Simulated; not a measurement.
# Structures of Ag₃Os: which is lowest?

Plane-wave DFT with scalar-relativistic PAW potentials, cutoff 420 eV, Γ-centred meshes chosen by cell and gap, Gaussian smearing with energies taken to zero width. Every cell was relaxed (cell and atoms) in a run of its own, within the symmetry of its start. Functional: PBE.

Relaxed structures (starts from databases or built by putting these elements on another compound's sites):
A. Pm-3m, 4 atoms in the computed cell, a = 4.061 Å; sites (symmetry × multiplicity) Ag 4/mm.m × 3, Os m-3m × 1; start: built
B. Fm-3m, 4 atoms in the computed cell, a = 6.457 Å; sites (symmetry × multiplicity) Ag -43m × 8 + m-3m × 4, Os m-3m × 4; start: built

Question: Rank them by energy. Could pressure change the order?

Answer:
```csv
structure,group,E − E(lowest) (meV/atom),V (Å³/atom),gap on mesh (eV)
A,Pm-3m,0.0,16.75,0.00
B,Fm-3m,71,16.83,0.00
```

A is lowest, 71 meV/atom under B. The lowest is also the densest of these, so pressure wouldn't bring one of the others in at first order. Other structures may lie lower than all of these, and vibrations aren't counted.

Spin-orbit coupling is left out, which matters for the bands of heavy elements.

Of two timed runs behind this (PBE cell relaxation; inputs of 4 atoms), the shorter took 40 s of wall time and the longer 53 s, on one thread of Arm Neoverse V2. Launch command: `dft run input.yaml --threads 1 --pin off --max-ram 2560MiB --backend cpu --events-out ev --progress --plain --runs-dir out`. The hosts were shared, and the program was a development build.
